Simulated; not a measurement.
**4 guesses for Sn₃S₅ and where they end**

Level of theory: DFT PBE, scalar-relativistic, plane waves, PAW. All cells share a 420 eV cutoff and Γ-centred k meshes spaced about 0.3 Å⁻¹ or finer (0.25 for metals, 2π included). No spin polarisation in the final relaxations.

Each guess was relaxed in cell and atoms at zero pressure, within the symmetry of its start. These are static total energies at zero pressure. Coordination counts S atoms around Sn (those within 1.25 times the shortest such distance or 1.15 times the sum of covalent radii; a plus sign parts nearer from farther groups; the shortest distance is added where it is long for a bond; a slash parts the counts of unlike sites).

| guess | made from | start group | V start (Å³/atom) | end group | V end (Å³/atom) | coordination at the end | gap on mesh (eV) | E over the lowest end (meV/atom) |
| --- | --- | --- | --- | --- | --- | --- | --- | --- |
| 1 | random cell | R32 | 26.1 | R32 | 34.9 | Sn 5 | 0 | 0 |
| 2 | random cell | R-3m | 25.6 | Pm-3m | 22.9 | Sn 6 | 0 | 19 |
| 3 | Ti3Al5 type | Pmmm | 26.5 | Pmmm | 23.5 | Sn 4/4+4 | 0 | 73 |
| 4 | Ti3Pd5 type | P4/mmm | 26.3 | ? | ? | ? | ? | ? |

Guess 4 as it starts:

Space group P4/mmm (No. 123). a = 3.916 Å, b = 3.916 Å, c = 13.724 Å, α = 90.00°, β = 90.00°, γ = 90.00°
```json
{"atom": "Sn", "site": "2h", "symmetry": "4mm", "x": "0.5000", "y": "0.5000", "z": "0.1250"}
{"atom": "Sn", "site": "1b", "symmetry": "4/mmm", "x": "0.0000", "y": "0.0000", "z": "0.5000"}
{"atom": "S", "site": "2g", "symmetry": "4mm", "x": "0.0000", "y": "0.0000", "z": "0.2500"}
{"atom": "S", "site": "1a", "symmetry": "4/mmm", "x": "0.0000", "y": "0.0000", "z": "0.0000"}
{"atom": "S", "site": "2h", "symmetry": "4mm", "x": "0.5000", "y": "0.5000", "z": "0.3750"}
```

Problem. Fill in the missing row: what does this guess relax into, and where does it rank?

Solution. It ends in space group P4/mmm (No. 123), with a = 3.845 Å, c = 13.753 Å, 25.4 Å³/atom and no gap. It lies 25 meV/atom over the lowest end, within the noise of guess 2 and below guess 3. Counting S atoms around Sn, this end has Sn 1+4/8 from 3.1 Å and the lowest (guess 1) has Sn 5. This end holds S–S units of three or more atoms (shortest 2.34 Å); in the lowest (guess 1) the shortest S–S distance is 3.51 Å.

```yaml
crystal:
  lattice:
    - [3.84542, 0.00000, 0.00000]
    - [0.00000, 3.84542, 0.00000]
    - [0.00000, 0.00000, 13.75299]
  atoms:
    - { symbol: Sn, position: [0.50000, 0.50000, 0.21262] }
    - { symbol: Sn, position: [0.50000, 0.50000, 0.78738] }
    - { symbol: Sn, position: [0.00000, 0.00000, 0.50000] }
    - { symbol: S, position: [0.00000, 0.00000, 0.17023] }
    - { symbol: S, position: [0.00000, 0.00000, 0.82977] }
    - { symbol: S, position: [0.00000, 0.00000, 0.00000] }
    - { symbol: S, position: [0.50000, 0.50000, 0.39244] }
    - { symbol: S, position: [0.50000, 0.50000, 0.60756] }
```

Energies over the elements count from the elements' standard structures at the same level, with no fitted energy shifts. The references include grey tin.

Problem. Is the lowest end bound against the elements?

Solution. Yes: its formation energy is −0.11 eV/atom. It lies below the elements, which doesn't yet make it stable against other compounds or structures.

The k mesh leaves some 4 meV/atom of noise in the energy of each metallic cell. Weakly bound directions are ill-defined at this level, which has no dispersion term (R32, Pmmm), and this can change margins and order among such cells. The reference form of S is held partly by dispersion forces, which this level lacks. With atoms moved at random, R32 (by 21 meV/atom) fell into a lower structure. Without a clear test, and held by symmetry: Pm-3m, P4/mmm and Pmmm. A lower structure may well exist outside this small set. Some types were kept out of the candidates beforehand, so the set may lack a known form.

Time and hardware: 8 of the runs behind this (PBE cell relaxation; inputs of 8 atoms) needed 22 s to 4.4 min of wall time each (median 2.1 min), on one thread of Intel Xeon Platinum 8259CL (Skylake/Cascade Lake). Launch command: `dft run input.yaml --threads 1 --pin off --max-ram 2560MiB --backend cpu --events-out ev --progress --plain --runs-dir out`. The hosts were shared with other jobs. The program was a development build.
